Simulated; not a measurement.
P vacancy in YbNi2P2

Level of theory: PBEsol, no spin polarisation, scalar-relativistic; plane waves to 420 eV (PAW set soft_2), k-mesh 4×4×2 shifted by half a step.

The relaxed host crystal (no gap at this level of theory):

```
CELL_PARAMETERS angstrom
-1.89927 1.89927 4.65008
1.89927 -1.89927 4.65008
1.89927 1.89927 -4.65008
ATOMIC_POSITIONS crystal
Yb 0.00000 0.00000 0.00000
Ni 0.75000 0.25000 0.50000
Ni 0.25000 0.75000 0.50000
P 0.37826 0.37826 0.00000
P 0.62174 0.62174 0.00000
```

Supercell of 20 atoms, rows of the matrix [[-1,1,0],[-1,-1,-2],[-1,-1,0]] times the cell vectors; P vacancy at (0.378, 0.378, 0.000) in fractions of the cell above. Atoms are relaxed at the host's cell. The cell loses 1 of its 8 P, so this is a heavily defective crystal.

Distances from the empty P site (Å), by shell of the perfect crystal:

```csv
shell,perfect crystal,"relaxed, charge 0"
4 Ni,2.24,2.31
1 P,2.26,2.18
```

| charge | gap of the cell on the mesh (eV) |
| --- | --- |
| 0 | 0.00 |

Formation energy of the neutral defect: 3.26 eV, taking atoms from and to the elements' standard states (no corrections for gases), so it belongs to those chemical potentials alone.

Caveats: 4f shell without a U, which puts 4f levels too near the Fermi level; a metal with Cr, Mn, Fe, Co or Ni was run without spin, and may be magnetic; small supercell, so energies and levels can be off by tenths of an eV; the atoms kept the symmetry of the start, so a distorted state could lie lower.

Wall-clock times, where recorded: PBEsol single point (20 atoms), 2.7 s; PBEsol relaxation (19 atoms), 21 s; PBEsol cell relaxation (5 atoms), 50 s. They ran on 8 threads of Arm Neoverse V1. Launch command: `dft run input.yaml --threads 8 --pin off --max-ram 14336MiB --backend cpu --events-out ev --progress --plain --runs-dir out`. This isn't a like-for-like benchmark. The machines were shared, so the times are rough. The program was a development build.
